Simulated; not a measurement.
**Energy ranking of YVC₄N₄ structures**

All numbers below come from DFT PBE, scalar-relativistic, plane waves, PAW. Settings: cutoff 420 eV, Γ-centred meshes spaced at most about 0.3 Å⁻¹, and about 0.25 Å⁻¹ or finer for metals (2π included), Gaussian smearing. Spin is collinear in cells that carry moments; the others ran without spin or lost their moments.

Formation energies are uncorrected and refer to the elements' standard structures at the same level (N₂ as a molecule).

Temperature and zero-point effects are left out. Larger cells and other orderings weren't all tried, so the list isn't exhaustive. Kohn–Sham gaps at this level usually fall short of measured ones. In such compounds of V a zero gap at this level may well be an artefact, since no Hubbard U is applied. The reference form of C is held partly by dispersion forces, which this level lacks. Another magnetic order may lie lower.

Invented guesses were relaxed alike, and ends that match in structure, energy and magnetic state were merged. ΔE counts from the first row. Coordination counts N atoms around C, V and Y (those within 1.25 times the shortest such distance or 1.15 times the sum of covalent radii, 1.27 where that leaves under three; the shortest distance is added where it exceeds 1.18 times the sum of covalent radii). The ends were matched against large subsets of the Crystallography Open Database and the Materials Project, so a missing match doesn't prove that a structure is unreported.

```tsv
#	reached from	type and space group	atoms	Å³/atom	coordination	ΔE (meV/atom)	gap on mesh (eV)	moments	in databases
1	two interpenetrating cyanide-bridged diamond nets	P-43m (No. 215)	10	24.5	Y 4, V 4 from 3.2 Å, C 1	0	0.23	none	no match
2	two interpenetrating cyanide-bridged diamond nets	P-43m (No. 215)	10	26.2	Y 4 from 3.6 Å, V 4, C 1	115	0.00	parallel, 1.7 μB	no match
3	stacked square cyanide-bridged sheets	P4/mmm (No. 123)	10	23.9	Y 4 from 3.6 Å, V 4, C 1	155	0.00	parallel, 1.9 μB	no match
```

The lowest: Space group P-43m (No. 215), cubic, a = 6.253 Å. Y is surrounded by 4 N at 2.24 Å; V has 4 C at 1.98 Å; around C lie 1 N at 1.19 Å and 1 V at 1.98 Å; N has 1 C at 1.19 Å and 1 Y at 2.24 Å. Its energy over the elements is +0.054 eV/atom. The separate elements lie lower, so it is unstable against them. An observed structure of this formula, if there is one, may be missing.

```
Y V C N
1.0
     6.25344    0.00000    0.00000
     0.00000    6.25344    0.00000
     0.00000    0.00000    6.25344
Y V C N
1 1 4 4
Direct
  0.50000 0.50000 0.50000
  0.00000 0.00000 0.00000
  0.18313 0.18313 0.18313
  0.18313 0.81688 0.81688
  0.81688 0.18313 0.81688
  0.81688 0.81688 0.18313
  0.29305 0.29305 0.29305
  0.29305 0.70695 0.70695
  0.70695 0.29305 0.70695
  0.70695 0.70695 0.29305
```

The second: Space group P-43m (No. 215), cubic, a = 6.397 Å. Around Y lie 4 C at 2.39 Å; V is surrounded by 4 N at 1.97 Å; around C lie 1 N at 1.18 Å and 1 Y at 2.39 Å; N has 1 C at 1.18 Å and 1 V at 1.97 Å. The shortest distance is 1.19 Å (C–N) in the first and 1.18 Å (C–N) in the second. Cells relaxed within their symmetry can be saddle points.

```cif
data_structure
_symmetry_space_group_name_H-M 'P-43m'
_symmetry_Int_Tables_number 215
_cell_length_a 6.3975
_cell_length_b 6.3975
_cell_length_c 6.3975
_cell_angle_alpha 90.000
_cell_angle_beta 90.000
_cell_angle_gamma 90.000
_cell_volume 261.83
loop_
_atom_site_label
_atom_site_type_symbol
_atom_site_symmetry_multiplicity
_atom_site_Wyckoff_symbol
_atom_site_fract_x
_atom_site_fract_y
_atom_site_fract_z
_atom_site_occupancy
Y1 Y 1 a 0.00000 0.00000 0.00000 1
V1 V 1 b 0.50000 0.50000 0.50000 1
C1 C 4 e 0.21560 0.21560 0.21560 1
N1 N 4 e 0.32237 0.32237 0.32237 1
```

Some types were kept out of the candidates beforehand, so the set may lack a known form.
